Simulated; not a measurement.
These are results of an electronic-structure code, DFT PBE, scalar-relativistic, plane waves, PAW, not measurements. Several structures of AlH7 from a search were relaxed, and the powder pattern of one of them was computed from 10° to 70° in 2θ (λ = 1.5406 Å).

Cu Kα1 powder pattern (kinematic, no thermal factors).
| 2θ (°) | relative intensity |
| --- | --- |
| 10.47 | 100 |
| 21.03 | 45 |
| 26.24 | 34 |
| 28.33 | 45 |
| 31.78 | 5 |
| 33.87 | 26 |
| 37.45 | 6 |
| 39.00 | 22 |
| 41.67 | 13 |
| 42.82 | 5 |
| 43.35 | 7 |
| 49.91 | 10 |
| 50.92 | 9 |
| 54.01 | 5 |
| 54.29 | 1 |
| 55.18 | 6 |
| 58.17 | 4 |
| 58.60 | 7 |
| 61.01 | 5 |
| 61.28 | 5 |
| 62.10 | 10 |
| 64.04 | 3 |
| 65.29 | 7 |
| 66.40 | 1 |
| 67.82 | 5 |

Problem. Which structure gives it?
1.

```cif
data_structure
_symmetry_space_group_name_H-M 'P-62m'
_symmetry_Int_Tables_number 189
_cell_length_a 5.6309
_cell_length_b 5.6309
_cell_length_c 5.6748
_cell_angle_alpha 90.000
_cell_angle_beta 90.000
_cell_angle_gamma 120.000
_cell_volume 155.82
loop_
_atom_site_label
_atom_site_type_symbol
_atom_site_symmetry_multiplicity
_atom_site_Wyckoff_symbol
_atom_site_fract_x
_atom_site_fract_y
_atom_site_fract_z
_atom_site_occupancy
Al1 Al 1 a 0.00000 0.00000 0.00000 1
H1 H 4 h 0.33333 0.66667 0.56625 1
H2 H 3 f 0.28296 0.00000 0.00000 1
```

2.

```cif
data_structure
_symmetry_space_group_name_H-M 'Amm2'
_symmetry_Int_Tables_number 38
_cell_length_a 2.6088
_cell_length_b 11.4935
_cell_length_c 7.7173
_cell_angle_alpha 90.000
_cell_angle_beta 90.000
_cell_angle_gamma 90.000
_cell_volume 231.39
loop_
_atom_site_label
_atom_site_type_symbol
_atom_site_symmetry_multiplicity
_atom_site_Wyckoff_symbol
_atom_site_fract_x
_atom_site_fract_y
_atom_site_fract_z
_atom_site_occupancy
Al1 Al 2 b 0.50000 0.00000 0.44299 1
H1 H 8 f 0.64355 0.64945 0.49989 1
H2 H 4 d 0.00000 0.90119 0.38561 1
H3 H 2 b 0.50000 0.00000 0.64786 1
```

3.

```cif
data_structure
_symmetry_space_group_name_H-M 'P4mm'
_symmetry_Int_Tables_number 99
_cell_length_a 3.3930
_cell_length_b 3.3930
_cell_length_c 8.4411
_cell_angle_alpha 90.000
_cell_angle_beta 90.000
_cell_angle_gamma 90.000
_cell_volume 97.18
loop_
_atom_site_label
_atom_site_type_symbol
_atom_site_symmetry_multiplicity
_atom_site_Wyckoff_symbol
_atom_site_fract_x
_atom_site_fract_y
_atom_site_fract_z
_atom_site_occupancy
Al1 Al 1 b 0.50000 0.50000 0.21154 1
H1 H 4 f 0.10951 0.50000 0.72775 1
H2 H 2 c 0.50000 0.00000 0.14650 1
H3 H 1 b 0.50000 0.50000 0.39901 1
```

Solution. 3. Its strongest line, at 2θ = 10.47°, has d = λ/(2 sin θ) = 8.441 Å and is the (0 0 1) reflection of the conventional P4mm cell with a = 3.393 Å, c = 8.441 Å. The others have their strongest lines at 13.8° (Amm2); 24.0° (P-62m). In energy it is the lowest of those shown, level with the next within the noise.

These are computed cells and needn't be stable.

Cost: 3 of the runs behind this (PBE cell relaxation; inputs of 8 atoms) took 7.2 to 38 s of wall time each, on one thread of Arm Neoverse V2. Launch command: `dft run input.yaml --threads 1 --pin off --max-ram 2560MiB --backend cpu --events-out ev --progress --plain --runs-dir out`. The hosts were shared with other jobs. The program was a development build.
